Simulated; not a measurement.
## As₄Se: from a guess to a relaxed structure

Method: DFT PBE, scalar-relativistic, plane waves, PAW. Cutoff 420 eV, Gaussian smearing, Γ-centred meshes. Cell and atoms relax first on a coarse mesh, the cell is then made exact in the group found at 0.06 to 0.08 Å, and last on a converged mesh; the steps can't lower the symmetry of their start. No spin polarisation.

Recipe of this trial structure of As₄Se: species swapped into a database cell of Co4H (P-3m1, No. 164), with As on the Co sites and Se on the H sites. Its size is a rough estimate.

```
As Se
1.0
     3.41386    0.00000    0.00000
    -1.70693    2.95649    0.00000
     0.00000    0.00000   10.97720
As Se
4 1
Direct
  0.33333 0.66667 0.86586
  0.33333 0.66667 0.37680
  0.66667 0.33333 0.13414
  0.66667 0.33333 0.62320
  0.00000 0.00000 0.00000
```

Energies over the elements count from the elements' standard structures at the same level, with no fitted energy shifts.

**Question.** Which structure results?

**Answer.** The symmetry stays P-3m1 (No. 164). The volume per atom shrinks by 1.7 %, from 22.2 to 21.8 Å³. The shortest distance goes from 2.46 Å (As–Se) to 2.59 Å (As–As). The ratio c/a of the conventional cell changes by a factor of 0.74. Conventional cell: a = 3.754 Å, c = 8.923 Å. Around As on its first site lie 3 As at 2.59 Å and 3 Se at 2.86 Å; around As on its second site lie 3 As at 2.59 Å; Se has 6 As at 2.86 Å.

```
As Se
1.0
     3.75443    0.00000    0.00000
    -1.87721    3.25143    0.00000
     0.00000    0.00000    8.92290
As Se
4 1
Cartesian
  0.0000 2.1676 7.0620
  0.0000 2.1676 3.2773
  1.8772 1.0838 1.8609
  1.8772 1.0838 5.6456
  0.0000 0.0000 0.0000
```

**Question.** How does it come out in energy, and is it a metal?

**Answer.** The energy over the elements is +0.13 eV/atom. The gap on the 12×12×4 mesh of the 5-atom cell is 0 eV (a metal).

The separate elements lie lower, so it is unstable against them.

The last run used Gaussian smearing of 0.10 eV. No dispersion correction is applied, so the spacing and binding between layers, chains or molecules are poorly described. The reference forms of As and Se are held partly by dispersion forces, which this level lacks. A structure relaxed within its symmetry needn't be a true minimum. Another cell of the same search, in C2/m, lies 51 meV/atom lower, so this cell isn't the stable form at this level.

Cost: 3 of the runs behind this (PBE cell relaxation; inputs of 5 atoms) took 23 s to 3.1 min of wall time each, on one thread of Intel Xeon 6975P-C (Granite Rapids). Launch command: `dft run input.yaml --threads 1 --pin off --max-ram 2560MiB --backend cpu --events-out ev --progress --plain --runs-dir out`. The hosts were shared, so the times are rough. The program was a development build.
